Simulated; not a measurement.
# Mg₄Zn₃Cu₁₃: short dynamics, then relaxation

A packing of 20 atoms, thrown in at random and pushed apart as soft spheres with like charges further apart (13 Cu, 4 Mg, 3 Zn) went through Langevin stages in a fixed cell of 14.95 Å³/atom, at one k point, without spin and with a Fermi–Dirac width of kT (0.05 eV at least). Computed with DFT PBE, scalar-relativistic, plane waves, PAW.

```csv
thermostat (K),duration (fs),friction (1/fs),cutoff (eV),mean T (K),mean P (GPa),mean square displacement (Å²)
1700,72,0.030,320,1522,0.8,0.15
1700,270,0.030,420,1999,6.1,0.35
1220,216,0.030,420,1375,1.5,0.38
680,258,0.030,420,738,-2.3,0.17
300,324,0.030,420,298,-4.3,0.09
```

Means run over the second half of a stage; pressure includes the kinetic part; displacements count from the stage's start, the atoms' common shift taken off. In so short a run the atoms moved about a bond length or less in the hot stages, so this is an annealed packing, not a quenched equilibrium liquid.

Cell and atoms were then relaxed on coarser meshes and computed once more: Plane waves to 420 eV, a k mesh through Γ of 4×5×5 on the computed 20-atom cell and Gaussian smearing (0.10 eV); no spin polarisation.

Question: What structure is left?

Answer: One draw of many: 13.66 Å³/atom with no gap on the mesh, 0.04 eV/atom below the elements' standard states (static lattices, no corrections for gases) (a random packing after short dynamics, relaxed).

Counting as bonded all pairs within 1.3 times the summed covalent radii:

| atom → neighbour | mean count | mean length (Å) | spread (Å) |
| --- | --- | --- | --- |
| Cu → Cu | 8.31 | 2.75 | 0.25 |
| Cu → Mg | 2.92 | 2.76 | 0.21 |
| Cu → Zn | 2.00 | 2.69 | 0.17 |
| Mg → Cu | 9.50 | 2.76 | 0.21 |
| Mg → Mg | 1.50 | 3.04 | 0.28 |
| Mg → Zn | 2.75 | 2.87 | 0.10 |
| Zn → Cu | 8.67 | 2.69 | 0.17 |
| Zn → Mg | 3.67 | 2.87 | 0.10 |
| Zn → Zn | 0.67 | 2.94 | 0.00 |

Angles between all pairs of such bonds at an atom (mean ± spread): 97 ± 36° at Cu, 97 ± 36° at Mg, 97 ± 35° at Zn.

```xyz
20
Lattice="5.8949 0.0057 0.0023 -0.0024 6.4393 -0.5027 0.0083 -0.5224 7.2355" Properties=species:S:1:pos:R:3 pbc="T T T"
Cu    5.3847    0.7827    1.3098
Cu    5.5232    1.5746    5.6243
Cu    4.0603    2.6088    0.3286
Cu    1.1009    3.5799    4.8249
Cu    5.5929    5.5335    3.7924
Cu    5.4711    4.5889   -0.2708
Cu    1.0584    5.3372    1.5897
Cu    2.5773    1.6195    5.6061
Cu    2.6969    0.7207    1.3071
Cu    4.1024    5.2876    1.7573
Cu    4.0570   -0.3615    6.4158
Cu    2.5411    5.5827    3.8253
Cu    1.0643    2.5935    0.3944
Mg    1.0539    1.1590    3.4571
Mg    4.1326    3.6330    4.7943
Mg    2.5675    3.2975    2.4088
Mg    1.0766   -0.4150    6.5119
Zn    4.0567    1.0578    3.5611
Zn    2.6309    4.5748   -0.2331
Zn    5.5231    3.3042    2.3631
```

The final mesh leaves forces up to 0.09 eV/Å and stresses up to 1.5 GPa: the relaxation ran on a coarser mesh, so the cell's shape, its bonds and its energy belong partly to that mesh.

The k mesh is coarse.

Cost: 6 runs of about 74 core-minutes in all (earlier runs that led there not counted), on Arm Neoverse V1 (shared hosts).